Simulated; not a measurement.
# CdSe (P6_3mc): the host for defect calculations

Before any defect goes in: CdSe (P6_3mc) at rest, and how it screens a charge.

Program: an electronic-structure code. Level of theory: plane-wave PAW DFT, r2SCAN; relaxation of the host's cell and atoms; PAW set soft_1, in the first sound run; inputs show where later runs differ. Results are calculated unless marked as measured.

**1. Starting point**

Symmetry: P6_3mc, No. 186, hexagonal system. Conventional cell: a = 4.300 Å, b = 4.300 Å, c = 7.000 Å, α = 90.00°, β = 90.00°, γ = 120.00°. Nearest to Cd lie 4 Se at 2.63 Å. Nearest to Se lie 4 Cd at 2.63 Å. Farther neighbours and most contacts between anions are not listed.

**2. Host cell relaxation**

Cell and atoms are relaxed together, until forces and stress fall under their thresholds.

cell/input.yaml reads:

```yaml
crystal:
  lattice:
    - [4.3, 0.0, 0.0]
    - [-2.15, 3.7239092, 0.0]
    - [0.0, 0.0, 7.0]
  atoms:
    - { symbol: Cd, position: [0.333333, 0.666667, 0.0] }
    - { symbol: Cd, position: [0.666667, 0.333333, 0.5] }
    - { symbol: Se, position: [0.333333, 0.666667, 0.376] }
    - { symbol: Se, position: [0.666667, 0.333333, 0.876] }
basis:
  ecutwfc: 500
  xc_grid: 2
hamiltonian:
  xc: r2scan
  pseudopotentials: { kind: paw, paw: { folder: soft_1 } }
kpoints:
  mp_grid: { grid: [8, 8, 4] }
scf:
  occupations: { method: fixed }
  max_iter: 100
relax:
  f_tol: 0.005
  max_steps: 60
  cell: {}
output:
  forces: true
  stress: true
checkpoint:
  write: "../cell.run"
  compress: false
  write_wavefunctions: false
  write_every: 100000
```

Command:

```sh
dft run input.yaml --threads 32 --pin off --max-ram 56524MiB --backend cuda --events-out ev --progress --plain --runs-dir out --max-vram 78GiB
```

Numbers of over 12 decimals in the logs are rounded to 6 here.

The log of the run:

```text
Warning: the atoms were moved onto the symmetric positions of the space group found under crystal.symmetry.tolerance 1.0e-5 (fractional; no operation is sought that the atoms, as they stand in a round [...]
Engine: dft, aarch64-unknown-linux-gnu
[...]
Pseudopotential: Cd, paw, valence charge 20, recommended cutoff 500 eV (meta_gga), soft_1/Cd.paw
Pseudopotential: Se, paw, valence charge 16, recommended cutoff 500 eV (meta_gga), soft_1/Se.paw
Functional definition: r2SCAN
[...]
Crystal: 4 atoms, lattice volume = 112.090 Å³
Basis set: ecut = 500 eV, 2827 PW (Γ), exchange–correlation on 64×64×108 points (8 copies of the dense FFT grid, shifted against one another)
Bands: 44, of which v1, the nominal top of the filled ones, is band 36 counted from 1 (35 counted from 0)
[...]
Space group: P63mc (ITA 186), of the structure as read, at distance tolerance 4.8e-5 Å
k-points: 30 of 256 (time reversal used)
[...]
SCF 4 converged in 7 iterations: F = -27495.823122 eV  dr2 = 7.39e-12
relax step   4: F+E_penalty+E_count = -27495.82312156 eV  Δ(F+E_penalty+E_count) = -1.172e-3 eV  max|allowed force component| = 5.865e-4 eV/Å  Δτ_max = 0.0000 Å  P = -0.031 GPa  Ω = 115.532 Å³  stress [...]
basis re-selected at this cell: Δ(F+E_penalty+E_count) = -1.172e-3 eV, ΔP = +0.002 GPa vs the last step (what re-selecting the basis moved, of the pressure what is left beyond the Pulay correction tha [...]
SCF converged after 7 iterations
Free energy (F): -27495.823122 eV
[...]
Fermi energy:    6.629441 eV
--- Per-component energies (eV) ---
[...]
--- Forces (eV/Å), atoms counted from 1 ---
[...]
--- Stress (GPa, compression-positive) ---
       -0.031590      -0.000000       0.000000
        0.000000      -0.031590      -0.000000
        0.000000      -0.000000      -0.029233
  P = ⅓ Tr σ = -0.0308 GPa (-0.308 kbar)
--- Band table (eV; the first three rows and the last of 30) ---
[...]
--- Relaxed structure (3 steps of the walk, 3 accepted, 1 SCFs on fresh bases) ---
[...]
```

Run time: 3.8 s. Hardware: 1 × NVIDIA GB200 with 32 threads of Arm Neoverse V2, shared host; peak memory 1.2 GiB.

The steps of the relaxation:

```
step  energy less that of the first step (eV)  largest force component (eV/Å)  pressure (GPa)  volume (Å³)
   1                                   0.0000                          0.0087            1.63       112.09
   2                                  -0.0124                          0.0010           -0.61       116.88
   3                                  -0.0156                          0.0006           -0.03       115.53
  4*                                  -0.0168                          0.0006           -0.03       115.53
```

Relaxation steps marked * repeat the geometry before them on a plane-wave basis chosen anew for their cell, so energy and pressure can jump there.

```
conventional cell, symmetrised  before  after  change
                         a (Å)   4.300  4.341  +1.0 %
                         b (Å)   4.300  4.341  +1.0 %
                         c (Å)   7.000  7.080  +1.1 %
              volume (Å³/atom)   28.02  28.88  +3.1 %
```

The relaxed structure:

```xyz
4
Lattice="4.3409 0.0000 0.0000 -2.1704 3.7593 0.0000 0.0000 0.0000 7.0797" Properties=species:S:1:pos:R:3 pbc="T T T"
Cd    0.0000    2.5062    0.0004
Cd    2.1704    1.2531    3.5402
Se    0.0000    2.5062    2.6615
Se    2.1704    1.2531    6.2014
```

Numbers from this step:

| Property | Result |
| --- | --- |
| pressure | -0.03080 GPa |

The relaxation ends with a largest force component of 5.9e-4 eV/Å and a pressure of -0.03 GPa.

**3. Dielectric tensors of the host**

The response to a uniform electric field gives the electronic dielectric tensor.

This step: plane-wave PAW DFPT, PBEsol; dielectric tensors, Born charges and zone-centre modes of the host; PAW set soft_1.

eps/input.yaml reads:

```yaml
crystal:
  lattice:
    - [4.3408983867, 0.0, 0.0]
    - [-2.1704491933, 3.7593282781, 0.0]
    - [0.0, 0.0, 7.0796634709]
  atoms:
    - { symbol: Cd, position: [0.3333333333, 0.6666666667, 5.72239e-05] }
    - { symbol: Cd, position: [0.6666666667, 0.3333333333, 0.5000572239] }
    - { symbol: Se, position: [0.3333333333, 0.6666666667, 0.3759427761] }
    - { symbol: Se, position: [0.6666666667, 0.3333333333, 0.8759427761] }
basis:
  ecutwfc: 420
hamiltonian:
  xc: pbesol
  pseudopotentials: { kind: paw, paw: { folder: soft_1 }, xc_functional: pbe }
kpoints:
  mp_grid: { grid: [6, 6, 4] }
scf:
  occupations: { method: fixed }
  max_iter: 100
phonons:
  method: dfpt
  dielectric: true
  rigid_motions: translations
```

The log of the run:

```text
[...]
Crystal: 4 atoms, lattice volume = 115.532 Å³
Basis set: ecut = 420 eV, 2273 PW (Γ), exchange–correlation on 60×60×96 points (8 copies of the dense FFT grid, shifted against one another)
Bands: 44, of which v1, the nominal top of the filled ones, is band 36 counted from 1 (35 counted from 0)
[...]
k-points: 47 of 144 (irreducible under 2 space group operations, time reversal used)
[...]
SCF iter   1: F=—  HF=-27220.045816 eV  |F-HF|=—  |Δ(HF+E_count)|=         —  Δρ=4.88e-2  dr2=2.84e0  ethr=3.10e-3  ⟨swp⟩=4.4  Hψ=6277  notcnv=0  defer=279
[...]
SCF iter   5: F=-27218.920525 eV  HF=-27218.920525 eV  |F-HF|=2.02e-8  |Δ(HF+E_count)|=   2.58e-7  Δρ=2.46e-6  dr2=1.19e-8  ethr=2.59e-10
SCF 1 converged in 5 iterations: F = -27218.920525 eV  dr2 = 1.19e-8
[...]
WARN: field response: inside a basis, on 14×14×8 points, no mesh in reach settles it: take ε∞, Z* and everything formed from them with what they may err, as stated (eps_inf_uncertainty, zstar_uncertai [...]
WARN: field response: ε∞ stands inside a basis, on 14×14×8 points; the force constants stand on the 6×6×4 k-mesh, whose period is 7.67 times the interband length at k = (0.0000, 0.0000, 0.0000), direc [...]
SCF converged after 11 iterations
Free energy (F): -27218.950213 eV
[...]
Fermi energy:    6.795689 eV
[...]
--- Band table (eV; the first three rows and the last of 47) ---
[...]
--- Phonons (Γ-DFPT): 4 representative perturbations + reference (Σ response iterations 23) ---
  k mesh reduced under 2 symmetry operations, with k and −k counted as one. Each operation leaves every solved perturbation unchanged. A smaller set is not considered because the run solves the response to a homogeneous field
  ASR residual: 1.229e-5 → 0.000e0 eV/Å²; symmetrization residual: 2.953e-9 eV/Å²
  ASR residual per site (eV/Å²): 9.10e-6 9.10e-6 1.23e-5 1.23e-5
  Γ frequencies (cm⁻¹): 0.00 0.00 0.00 35.46 35.46 118.72 156.64 161.06 161.06 163.00 163.00 176.09
  ε∞ (high-frequency dielectric tensor):
        8.024589     0.000000     0.000000
       -0.000000     8.024589     0.000000
        0.000000     0.000000     8.092318
  ε⁰ (static dielectric tensor: ions relaxed, cell fixed):
       11.427283     0.000000     0.000000
       -0.000000    11.427283     0.000000
        0.000000     0.000000    12.092609
  ε⁰ − ε∞ (ionic part):
        3.402694     0.000000     0.000000
        0.000000     3.402694     0.000000
        0.000000     0.000000     4.000291
  softest optical mode at Γ: 35.46 cm⁻¹; the repairs (sum rule, projections) moved no ω² at Γ by more than (0.21 cm⁻¹)²
  Born effective charges Z* (e; rows j = field, columns β = displacement):
    site 0:
         2.19236    0.00000    0.00000
         0.00000    2.19236    0.00000
        -0.00000    0.00000    2.31190
    site 1:
         2.19236    0.00000    0.00000
        -0.00000    2.19236    0.00000
        -0.00000    0.00000    2.31190
    site 2:
        -2.19236   -0.00000   -0.00000
        -0.00000   -2.19236   -0.00000
        -0.00000   -0.00000   -2.31190
    site 3:
        -2.19236   -0.00000    0.00000
        -0.00000   -2.19236   -0.00000
         0.00000   -0.00000   -2.31190
  Z* charge neutrality: 1.431e-2 e pre-enforcement
  solved inside a basis spanned on kpoints, on 14×14×8 k-points transformed towards the longest dipole, which do not settle them: ε∞ is read to err by 1.0e-1, Z* by 1.0e-1 e (field_mesh: kpoints solves on kpoints); Z* is corrected for what the basis lacks
  optical modes at Γ without the LO–TO term, one row a degenerate level:
      ω (cm⁻¹)  modes    IR ((D/Å)²/amu)
         35.46      2             0.0000
        118.72      1             0.0000
        156.64      1             5.3168
        161.06      2             9.5623
        163.00      2             0.0000
        176.09      1             0.0000
  optical modes at Γ + LO–TO along q̂ = [1.0000, 0.0000, 0.0000]:
      ω (cm⁻¹)  modes    IR ((D/Å)²/amu)
         35.46      2             0.0000
        118.72      1             0.0000
        156.64      1             5.3168
        161.06      1             4.7812
        163.00      2             0.0000
        176.09      1             0.0000
        192.20      1             4.7812
  optical modes at Γ + LO–TO along q̂ = [0.0000, 1.0000, 0.0000]:
      ω (cm⁻¹)  modes    IR ((D/Å)²/amu)
         35.46      2             0.0000
        118.72      1             0.0000
        156.64      1             5.3168
        161.06      1             4.7812
        163.00      2             0.0000
        176.09      1             0.0000
        192.20      1             4.7812
  optical modes at Γ + LO–TO along q̂ = [0.0000, 0.0000, 1.0000]:
      ω (cm⁻¹)  modes    IR ((D/Å)²/amu)
         35.46      2             0.0000
        118.72      1             0.0000
        161.06      2             9.5623
        163.00      2             0.0000
        176.09      1             0.0000
        191.48      1             5.3168
[...]
```

Wall time 22 s (1 × NVIDIA GB200 with 32 threads); peak memory 5.4 GiB; 2.9 min of CPU time.

Electronic dielectric tensor:

```
8.02 0.00 0.00
0.00 8.02 0.00
0.00 0.00 8.09
```

Static dielectric tensor:

```
11.43  0.00  0.00
 0.00 11.43  0.00
 0.00  0.00 12.09
```

The principal values of the electronic dielectric tensor are 8.02, 8.02 and 8.09. The principal values of the static dielectric tensor are 11.43, 11.43 and 12.09.

**4. Primitive cell on a dense mesh**

A dense mesh gives the host's converged energy, against which the supercell's sampling is tested.

This step: plane-wave PAW DFT, r2SCAN; single point of the host's primitive cell on a dense mesh; PAW set soft_1.

dense/input.yaml reads:

```yaml
crystal:
  lattice:
    - [4.3408983867, 0.0, 0.0]
    - [-2.1704491933, 3.7593282781, 0.0]
    - [0.0, 0.0, 7.0796634709]
  atoms:
    - { symbol: Cd, position: [0.3333333333, 0.6666666667, 5.72239e-05] }
    - { symbol: Cd, position: [0.6666666667, 0.3333333333, 0.5000572239] }
    - { symbol: Se, position: [0.3333333333, 0.6666666667, 0.3759427761] }
    - { symbol: Se, position: [0.6666666667, 0.3333333333, 0.8759427761] }
basis:
  ecutwfc: 500
  xc_grid: 2
hamiltonian:
  xc: r2scan
  pseudopotentials: { kind: paw, paw: { folder: soft_1 } }
kpoints:
  mp_grid: { grid: [8, 8, 4] }
scf:
  occupations: { method: fermi_dirac, width: 0.01 }
  max_iter: 80
```

The log of the run:

```text
[...]
Crystal: 4 atoms, lattice volume = 115.532 Å³
Basis set: ecut = 500 eV, 2875 PW (Γ), exchange–correlation on 64×64×108 points (8 copies of the dense FFT grid, shifted against one another)
Bands: 41, of which v1, the nominal top of the filled ones, is band 36 counted from 1 (35 counted from 0)
[...]
k-points: 30 of 256 (time reversal used)
[...]
SCF iter   2: F=—  HF=-27495.862948 eV  |F-HF|=—  |Δ(HF+E_count)|=   7.36e-1  Δρ=2.04e-2  dr2=3.36e-1  dr2_τ=2.87e-2  ethr=3.10e-3  ⟨swp⟩=3.0  Hψ=2160  notcnv=0  defer=30
[...]
SCF iter   7: F=—  HF=-27495.823119 eV  |F-HF|=—  |Δ(HF+E_count)|=   1.40e-3  Δρ=4.62e-5  dr2=2.61e-6  dr2_τ=4.06e-8  ethr=9.57e-8  ⟨swp⟩=2.0  Hψ=1809  notcnv=0  defer=30
SCF iter   8: F=-27495.823122 eV  HF=-27495.823121 eV  |F-HF|=5.91e-8  |Δ(HF+E_count)|=   2.17e-6  Δρ=8.07e-6  dr2=9.30e-8  dr2_τ=3.31e-9  ethr=1.60e-10  ⟨swp⟩=2.0  Hψ=3450  notcnv=0
SCF 1 converged in 8 iterations: F = -27495.823122 eV  dr2 = 9.30e-8
[...]
SCF converged after 8 iterations
Free energy (F): -27495.823122 eV
[...]
Fermi energy:    7.181609 eV
[...]
```

Elapsed: 1.6 s, on 1 × NVIDIA GB200 with 32 threads; peak memory 1.1 GiB; 2.9 s of CPU time.

Reading the cycles: dr2 is the Hartree energy of the density residual (eV), the measure of convergence; HF is the Harris–Foulkes estimate of the energy, which meets the free energy F at convergence.

**5. Self-consistent run**

This step: plane-wave PAW DFT, r2SCAN; single point of the defect-free supercell, a test of its k-points; PAW set soft_1.

System of this step: CdSe (P6_3mc). The cell holds 72 atoms: 36 Cd and 36 Se. Cell: a = 13.023 Å, b = 13.023 Å, c = 14.159 Å, α = 90.0°, β = 90.0°, γ = 120.0°.

pristine.sampling/input.yaml reads:

```yaml
crystal:
  lattice:
    - [13.02269516, 0.0, 0.0]
    - [-6.51134758, 11.2779848343, 0.0]
    - [0.0, 0.0, 14.1593269417]
  atoms:
    - { symbol: Cd, position: [0.1111111111, 0.2222222222, 2.8612e-05] }
    - { symbol: Cd, position: [0.2222222222, 0.1111111111, 0.250028612] }
    - { symbol: Se, position: [0.1111111111, 0.2222222222, 0.187971388] }
    - { symbol: Se, position: [0.2222222222, 0.1111111111, 0.437971388] }
    - { symbol: Cd, position: [0.1111111111, 0.2222222222, 0.500028612] }
    - { symbol: Cd, position: [0.2222222222, 0.1111111111, 0.7500286119] }
    - { symbol: Se, position: [0.1111111111, 0.2222222222, 0.687971388] }
    - { symbol: Se, position: [0.2222222222, 0.1111111111, 0.937971388] }
    - { symbol: Cd, position: [0.1111111111, 0.5555555556, 2.8612e-05] }
    - { symbol: Cd, position: [0.2222222222, 0.4444444444, 0.250028612] }
    - { symbol: Se, position: [0.1111111111, 0.5555555556, 0.187971388] }
    - { symbol: Se, position: [0.2222222222, 0.4444444444, 0.437971388] }
    - { symbol: Cd, position: [0.1111111111, 0.5555555556, 0.500028612] }
    - { symbol: Cd, position: [0.2222222222, 0.4444444444, 0.7500286119] }
    - { symbol: Se, position: [0.1111111111, 0.5555555556, 0.687971388] }
    - { symbol: Se, position: [0.2222222222, 0.4444444444, 0.937971388] }
    - { symbol: Cd, position: [0.1111111111, 0.8888888889, 2.8612e-05] }
    - { symbol: Cd, position: [0.2222222222, 0.7777777778, 0.250028612] }
    - { symbol: Se, position: [0.1111111111, 0.8888888889, 0.187971388] }
    - { symbol: Se, position: [0.2222222222, 0.7777777778, 0.437971388] }
    - { symbol: Cd, position: [0.1111111111, 0.8888888889, 0.500028612] }
    - { symbol: Cd, position: [0.2222222222, 0.7777777778, 0.7500286119] }
    - { symbol: Se, position: [0.1111111111, 0.8888888889, 0.687971388] }
    - { symbol: Se, position: [0.2222222222, 0.7777777778, 0.937971388] }
    - { symbol: Cd, position: [0.4444444444, 0.2222222222, 2.8612e-05] }
    - { symbol: Cd, position: [0.5555555556, 0.1111111111, 0.250028612] }
    - { symbol: Se, position: [0.4444444444, 0.2222222222, 0.187971388] }
    - { symbol: Se, position: [0.5555555556, 0.1111111111, 0.437971388] }
    - { symbol: Cd, position: [0.4444444444, 0.2222222222, 0.500028612] }
    - { symbol: Cd, position: [0.5555555556, 0.1111111111, 0.7500286119] }
    - { symbol: Se, position: [0.4444444444, 0.2222222222, 0.687971388] }
    - { symbol: Se, position: [0.5555555556, 0.1111111111, 0.937971388] }
    - { symbol: Cd, position: [0.4444444444, 0.5555555556, 2.8612e-05] }
    - { symbol: Cd, position: [0.5555555556, 0.4444444444, 0.250028612] }
    - { symbol: Se, position: [0.4444444444, 0.5555555556, 0.187971388] }
    - { symbol: Se, position: [0.5555555556, 0.4444444444, 0.437971388] }
    - { symbol: Cd, position: [0.4444444444, 0.5555555556, 0.500028612] }
    - { symbol: Cd, position: [0.5555555556, 0.4444444444, 0.7500286119] }
    - { symbol: Se, position: [0.4444444444, 0.5555555556, 0.687971388] }
    - { symbol: Se, position: [0.5555555556, 0.4444444444, 0.937971388] }
    - { symbol: Cd, position: [0.4444444444, 0.8888888889, 2.8612e-05] }
    - { symbol: Cd, position: [0.5555555556, 0.7777777778, 0.250028612] }
    - { symbol: Se, position: [0.4444444444, 0.8888888889, 0.187971388] }
    - { symbol: Se, position: [0.5555555556, 0.7777777778, 0.437971388] }
    - { symbol: Cd, position: [0.4444444444, 0.8888888889, 0.500028612] }
    - { symbol: Cd, position: [0.5555555556, 0.7777777778, 0.7500286119] }
    - { symbol: Se, position: [0.4444444444, 0.8888888889, 0.687971388] }
    - { symbol: Se, position: [0.5555555556, 0.7777777778, 0.937971388] }
    - { symbol: Cd, position: [0.7777777778, 0.2222222222, 2.8612e-05] }
    - { symbol: Cd, position: [0.8888888889, 0.1111111111, 0.250028612] }
    - { symbol: Se, position: [0.7777777778, 0.2222222222, 0.187971388] }
    - { symbol: Se, position: [0.8888888889, 0.1111111111, 0.437971388] }
    - { symbol: Cd, position: [0.7777777778, 0.2222222222, 0.500028612] }
    - { symbol: Cd, position: [0.8888888889, 0.1111111111, 0.7500286119] }
    - { symbol: Se, position: [0.7777777778, 0.2222222222, 0.687971388] }
    - { symbol: Se, position: [0.8888888889, 0.1111111111, 0.937971388] }
    - { symbol: Cd, position: [0.7777777778, 0.5555555556, 2.8612e-05] }
    - { symbol: Cd, position: [0.8888888889, 0.4444444444, 0.250028612] }
    - { symbol: Se, position: [0.7777777778, 0.5555555556, 0.187971388] }
    - { symbol: Se, position: [0.8888888889, 0.4444444444, 0.437971388] }
    - { symbol: Cd, position: [0.7777777778, 0.5555555556, 0.500028612] }
    - { symbol: Cd, position: [0.8888888889, 0.4444444444, 0.7500286119] }
    - { symbol: Se, position: [0.7777777778, 0.5555555556, 0.687971388] }
    - { symbol: Se, position: [0.8888888889, 0.4444444444, 0.937971388] }
    - { symbol: Cd, position: [0.7777777778, 0.8888888889, 2.8612e-05] }
    - { symbol: Cd, position: [0.8888888889, 0.7777777778, 0.250028612] }
    - { symbol: Se, position: [0.7777777778, 0.8888888889, 0.187971388] }
    - { symbol: Se, position: [0.8888888889, 0.7777777778, 0.437971388] }
    - { symbol: Cd, position: [0.7777777778, 0.8888888889, 0.500028612] }
    - { symbol: Cd, position: [0.8888888889, 0.7777777778, 0.7500286119] }
    - { symbol: Se, position: [0.7777777778, 0.8888888889, 0.687971388] }
    - { symbol: Se, position: [0.8888888889, 0.7777777778, 0.937971388] }
basis:
  ecutwfc: 500
  xc_grid: 2
hamiltonian:
  xc: r2scan
  pseudopotentials: { kind: paw, paw: { folder: soft_1 } }
kpoints:
  mp_grid: { grid: [1, 1, 1], shift: [0.25, 0.25, 0.25] }
scf:
  occupations: { method: fermi_dirac, width: 0.01 }
  max_iter: 80
```

The log of the run:

```text
[...]
Crystal: 72 atoms, lattice volume = 2079.577 Å³
Basis set: ecut = 500 eV, 52785 PW (Γ), exchange–correlation on 192×192×216 points (8 copies of the dense FFT grid, shifted against one another)
Bands: 720, of which v1, the nominal top of the filled ones, is band 648 counted from 1 (647 counted from 0)
[...]
k-points: 1
[...]
SCF iter   2: F=—  HF=-494926.615308 eV  |F-HF|=—  |Δ(HF+E_count)|=    1.34e1  Δρ=2.05e-2  dr2=6.21e0  dr2_τ=5.13e-1  ethr=3.10e-3  ⟨swp⟩=3.0  Hψ=1157  notcnv=0  defer=68
[...]
SCF iter   8: F=—  HF=-494925.805735 eV  |F-HF|=—  |Δ(HF+E_count)|=   1.66e-2  Δρ=8.69e-6  dr2=1.99e-6  dr2_τ=7.34e-8  ethr=4.06e-9  ⟨swp⟩=2.0  Hψ=1156  notcnv=0  defer=68
SCF iter   9: F=-494925.805737 eV  HF=-494925.805737 eV  |F-HF|=4.54e-9  |Δ(HF+E_count)|=   1.81e-6  Δρ=2.04e-6  dr2=1.03e-7  dr2_τ=1.33e-9  ethr=7.72e-11  ⟨swp⟩=3.0  Hψ=1866  notcnv=0
SCF 1 converged in 9 iterations: F = -494925.805737 eV  dr2 = 1.03e-7
[...]
SCF converged after 9 iterations
Free energy (F): -494925.805737 eV
[...]
Fermi energy:    7.674396 eV
[...]
```

Wall time 2.3 s (1 × NVIDIA GB200 with 32 threads); peak memory 1.6 GiB.

Numbers from this step:

| Quantity | Value |
| --- | --- |
| energy over dense mesh | -0.01374 eV/atom |

(Continued in part 2 of 2.)

[Logs are printed without paths, hosts, clocks, repeated set-up lines and the standing remarks that a program may print on its own settings, such as how far it seeks lower states.]

[Hosts, paths, dates, database ids (printed as entryN), source tags and the programs' standing remarks are cut or masked in the printed files.]

[Runs of the host that timed out are not shown.]

[For some hosts the program warned that the k-mesh of the response run may be too coarse for force constants and the static dielectric constant; such warnings are not always shown.]
